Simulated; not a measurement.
Input and command of a plane-wave DFT calculation:

```yaml
crystal:
  lattice:
    - [3.1909091424, 0.0, 0.0]
    - [-1.5954545712, 2.7634083785, 0.0]
    - [0.0, 0.0, 5.4990514623]
  atoms:
    - { symbol: Zr, position: [0.0, 0.0, 0.0] }
    - { symbol: "N", position: [0.6666666667, 0.3333333333, 0.25] }
    - { symbol: Zr, position: [0.3333333333, 0.6666666667, 0.5] }
    - { symbol: "N", position: [0.6666666667, 0.3333333333, 0.75] }
basis:
  ecutwfc: 420
kpoints:
  mp_grid: { grid: [21, 21, 18] }
hamiltonian:
  xc: pbe
scf:
  occupations: { method: gaussian, width: 0.1 }
output:
  forces: true
  stress: true
  eigenvalues: true
```

```bash
dft run input.yaml --threads 1 --pin off --max-ram 2560MiB --backend cpu --events-out ev --progress --plain --runs-dir out
```

Processor: Intel(R) Xeon(R) 6975P-C (Granite Rapids), 1 thread, on a host shared with other jobs.

Question: How long does it run, and how much memory does it take?

Answer: About 11 s on 1 thread of Intel(R) Xeon(R) 6975P-C (Granite Rapids), on a shared host, peak memory 0.69 GiB. It solves 21 bands at 480 k points (the mesh reduced by the symmetry that the task leaves, which can be less than the crystal's) with about 967 plane waves, in 6 SCF iterations.
